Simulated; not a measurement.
# Zr3N: from a trial structure to a relaxed crystal

Level of theory: DFT PBE, scalar-relativistic, plane waves, PAW. Cutoff 420 eV, Γ-centred k mesh, Gaussian smearing, no spin polarisation in the final step.

Zr3N was placed on the anti-BiF3 (D0_3) structure type (Fm-3m, No. 225), with N in place of Bi, Zr in place of F, at a guessed volume.

```
CELL_PARAMETERS angstrom
0.00000 3.17037 3.17037
3.17037 0.00000 3.17037
3.17037 3.17037 0.00000
ATOMIC_POSITIONS crystal
Zr 0.50000 0.50000 0.50000
Zr 0.25000 0.25000 0.25000
Zr 0.75000 0.75000 0.75000
N 0.00000 0.00000 0.00000
```

Steps on the 6×6×6 mesh (4 atoms). 4 of 4 steps are shown, and the free energy counts from the last. Trial steps that were taken back and renewals of the plane-wave basis can be among the rows.

| step | ΔF (meV/atom) | V (Å³/atom) | P (GPa) |
| --- | --- | --- | --- |
| 1 | 65.5 | 15.93 | 12.09 |
| 2 | 10.0 | 18.38 | -3.22 |
| 3 | 3.0 | 17.80 | -0.30 |
| 4 | 0.0 | 17.80 | -0.11 |

A final relaxation ran on a 12×12×12 mesh. The relaxed crystal, Fm-3m (No. 225):

```cif
data_structure
_symmetry_space_group_name_H-M 'Fm-3m'
_symmetry_Int_Tables_number 225
_cell_length_a 6.5748
_cell_length_b 6.5748
_cell_length_c 6.5748
_cell_angle_alpha 90.000
_cell_angle_beta 90.000
_cell_angle_gamma 90.000
_cell_volume 284.22
loop_
_atom_site_label
_atom_site_type_symbol
_atom_site_symmetry_multiplicity
_atom_site_Wyckoff_symbol
_atom_site_fract_x
_atom_site_fract_y
_atom_site_fract_z
_atom_site_occupancy
Zr1 Zr 4 b 0.50000 0.00000 0.00000 1
Zr2 Zr 8 c 0.25000 0.75000 0.75000 1
N1 N 4 a 0.00000 0.00000 0.00000 1
```

For Zr3N, the volume per atom is 17.76 Å³. The density is 6.72 g/cm³. The energy over the elements is 0.90 eV/atom and the gap on the 12×12×12 mesh is 0 eV (a metal).

Energies over the elements count from the elements' standard structures at the same level (N₂ as a molecule), with no empirical corrections.

The final run used a 12×12×12 mesh on its 4-atom cell and 0.10 eV smearing. For metals, differences of a few meV/atom aren't resolved.

A structure relaxed within its symmetry needn't be a true minimum.

Cost: 3 runs of about 0.32 core-minutes in all, on Intel Xeon 6975P-C (Granite Rapids) (shared hosts).